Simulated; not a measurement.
Crystal: TiS.

```
CELL_PARAMETERS angstrom
3.60866 0.00000 0.00000
-1.80433 3.12519 0.00000
0.00000 0.00000 3.52187
ATOMIC_POSITIONS crystal
Ti 0.00000 0.00000 0.00000
S 0.66667 0.33333 0.50000
```

The cell comes from a database or a generator and needn't be the stable form of this composition.

A run of the program on this cell left the log below. Logs are shortened: lines on timing, memory, paths and dates and some standing lists are left out, and cuts for length are marked.

```text
Warning: RAYON_NUM_THREADS=2 ignored (pool sized by the plan → 2); use --threads N
Engine: dft, x86_64-unknown-linux-gnu
Pseudopotentials: kind: paw
Pseudopotential: Ti, paw, valence charge 12, recommended cutoff 420 eV (normal), Ti.paw
Pseudopotential: S, paw, valence charge 6, recommended cutoff 420 eV (normal), S.paw
Functional definition: PBEsol
  exchange = pbesol_x
  correlation = pbesol_c
Crystal: 2 atoms, lattice volume = 39.719 Å³
Basis set: ecut = 420 eV, 767 PW (Γ), exchange–correlation on 50×50×48 points (8 copies of the dense FFT grid, shifted against one another)
Bands: 13, of which v1, the nominal top of the filled ones, is band 9 counted from 1 (8 counted from 0)
Symmetry: 12 space group operations
Space group: P-6m2 (ITA 187), of the structure as read, at distance tolerance 3.4e-5 Å
k-points: 60 of 648 (time reversal used)
Non-local potential: Ti, projectors of the file, l = 0: 3, l = 1: 2, l = 2: 3, l = 3: 1
Non-local potential: S, projectors of the file, l = 0: 2, l = 1: 2, l = 2: 2
PAW form: soft (Blöchl's): semilocal exchange-correlation on the pseudo side does not see the compensation charge
PAW frozen core: Ti, regenerated for the run's functional, and the local potential with it (the file was generated under x = pbe(κ = 0.804, μ = 0.2195149727645171), c = pbe(β = 0.06672455060314922))
PAW frozen core: S, regenerated for the run's functional, and the local potential with it (the file was generated under x = pbe(κ = 0.804, μ = 0.2195149727645171), c = pbe(β = 0.06672455060314922))
PAW one-centre angular grid: Ti, 590 points (default); XC on 64 Gauss nodes
PAW one-centre angular grid: S, 110 points (default); XC on 64 Gauss nodes
Initial density: superposition of atomic densities (neutral atoms: chi_scale 0, normalization atom), corrected by the library's trained network
Initial wavefunctions: pseudopotential atomic-orbital guess
Functional: x = pbesol(κ = 0.804, μ = 0.12345679012345678), c = pbesol(β = 0.046)
SCF iter   1: F=—  HF=-3360.933009 eV  |F-HF|=—  |Δ(HF+E_count)|=         —  Δρ=9.81e-3  dr2=4.37e-2  ethr=1.77e-3  ⟨swp⟩=5.1  Hψ=4149  notcnv=0
preconditioner: auto → none  [metal: Δε(μ)=0.071 eV  Ē_g=6.576 eV  σ=0.050 eV  W_gap=0.34  n_scr=8 (ndim 8)  ℏωp=18.6 eV  f_vac=0.000  D(μ)=0.47/eV (n_scr^D=0)  sad-step TF]
SCF iter   2: F=—  HF=-3360.922408 eV  |F-HF|=—  |Δ(HF+E_count)|=   1.06e-2  Δρ=4.38e-3  dr2=9.83e-3  ethr=2.43e-4  ⟨swp⟩=2.0  Hψ=1480  notcnv=0
SCF iter   3: F=—  HF=-3360.919935 eV  |F-HF|=—  |Δ(HF+E_count)|=   2.47e-3  Δρ=6.34e-4  dr2=8.48e-5  ethr=5.46e-5  ⟨swp⟩=2.0  Hψ=1298  notcnv=0
[... 105 lines left out ...]
SCF converged after 6 iterations
Free energy (F): -3362.081433 eV
Harris-Foulkes:  -3362.081433 eV  (|F-HF|=4.55e-13)
Internal energy: -3362.078671 eV  (E = F + TS)
E sigma→0 (E₀):  -3362.080052 eV
Entropy (-TS):   -0.002763 eV (-1.381 meV/atom)
Fermi energy:    14.072605 eV
--- Per-component energies (eV) ---
  E_band       = -120.412514
  E_kinetic    = 385.003572
  E_local      = -904.618865  (includes V_loc(G=0)·N_el)
  E_nonlocal   = 37.327847
  E_hartree    = 375.347007
  E_xc         = -195.931823
  E_vxc        = -213.077620  (∫ρ·V_xc dr)
  E_paw        = -1606.928370  (= ΣΔE_a)
  E_vpaw       = -175.741577  (= ΣTr[D̂ρ^β])
  E_aug_tail   = 0.000117  (compensation charges beyond the density's cutoff)
  E_ewald      = -1452.479489
  E_core_change = 0.201334  (= ΣΔE_core)
  E_smearing   = -0.002763  (= −TS)
  E_closure    = 0.000000  (closes the sum)
  Σ components = -3362.081433   (vs F -3362.081433, Δ=0.00e0)
--- Forces (eV/Å), atoms counted from 1 ---
  atom   1  Ti    -0.00000000     0.00000000     0.00000000
  atom   2  S     -0.00000000    -0.00000000     0.00000000
  max |Σ_I F_I| component: 4.63e-17 eV/Å
--- Stress (GPa, compression-positive) ---
        0.013589      -0.000000      -0.000000
       -0.000000       0.013589      -0.000000
       -0.000000      -0.000000       0.016182
  P = ⅓ Tr σ = 0.0145 GPa (0.145 kbar)
--- Band table (eV; the first three rows and the last of 60) ---
  k-point 0: bands = ["-42.8065", "-19.2403", "-19.0546", "-19.0546", "-1.8541", "10.9114", "10.9114", "11.3756", "11.8040", "15.4581", "15.4581", "16.8889", "16.8889"]
  k-point 1: bands = ["-42.8039", "-19.2737", "-19.0517", "-19.0517", "-1.6731", "9.8298", "11.0031", "11.0031", "13.0296", "14.9358", "14.9358", "17.1657", "17.1657"]
  k-point 2: bands = ["-42.7977", "-19.3533", "-19.0449", "-19.0449", "-1.1881", "8.0228", "11.2231", "11.2231", "14.2625", "14.2625", "14.2668", "17.0433", "17.0433"]
  k-point 59: bands = ["-42.7602", "-19.3880", "-19.2025", "-19.1776", "0.6370", "7.4391", "7.8033", "9.2632", "13.9204", "16.3090", "16.6354", "17.5699", "18.4273"]
--- Relaxed structure (7 steps of the walk, 7 accepted, 1 SCFs on fresh bases) ---
  F+E_penalty+E_count = -3362.08143317 eV   max|allowed force component| = 1.388e-17 eV/Å   (the final SCF, on the basis selected at the relaxed cell)
  cell:  # Å, volume = 28.6269 Å³
    - [3.223579223237441, -2.5787072859048002e-9, -1.3587752394761258e-17]
    - [-1.6117896093854946, 2.791701499724686, 6.793876187967332e-18]
    - [-1.3260973127472935e-17, 4.238986809541436e-33, 3.1810234078238344]
  atoms:
    - { symbol: Ti, position: [-3.700743415524894e-17, 2.7937131473124502e-33, -4.215290448480298e-34] }
    - { symbol: S, position: [0.6666666666666665, 0.3333333333333333, 0.4999999999999999] }
```

Task: Write the input and the command behind it.

Result: Relaxation of cell and atoms with PBEsol, no spin polarisation. The files as run (others can give the same):

input.yaml
```yaml
crystal:
  lattice:
    - [3.60865777, 0.0, 0.0]
    - [-1.80432888, 3.1251893, 0.0]
    - [0.0, 0.0, 3.52187119]
  atoms:
    - { symbol: Ti, position: [0.0, 0.0, 0.0] }
    - { symbol: S, position: [0.6666666667, 0.3333333333, 0.5] }
hamiltonian:
  xc: pbesol
  pseudopotentials: { kind: paw }
kpoints:
  mp_grid: { grid: [9, 9, 8] }
scf:
  occupations: { method: fermi_dirac, width: 0.05 }
output:
  forces: true
  stress: true
  eigenvalues: true
relax:
  f_tol: 0.01
  max_steps: 40
  cell: { stress_tol: 0.05 }
```

Potentials or basis: built-in PAW.
Command:
```sh
$ dft run input.yaml --threads 2 --pin off --max-ram 5632MiB --backend cpu --events-out ev --progress --plain --runs-dir out
```

Caveat: the volume moved by over 15 %; the plane-wave basis is chosen anew once the cell has moved, so the energies of steps on either side of that aren't comparable; the PAW data sets come from PBE, with cores solved anew for the run's functional, which leaves a small shift of forces and pressure.

Timing: the PBEsol cell relaxation behind this (2 atoms in its input) took 21 s of wall time on 2 threads of Intel Xeon at 2.7 GHz, with a peak memory of 0.39 GiB. The host was shared, so the time is rough. The program was a development build.
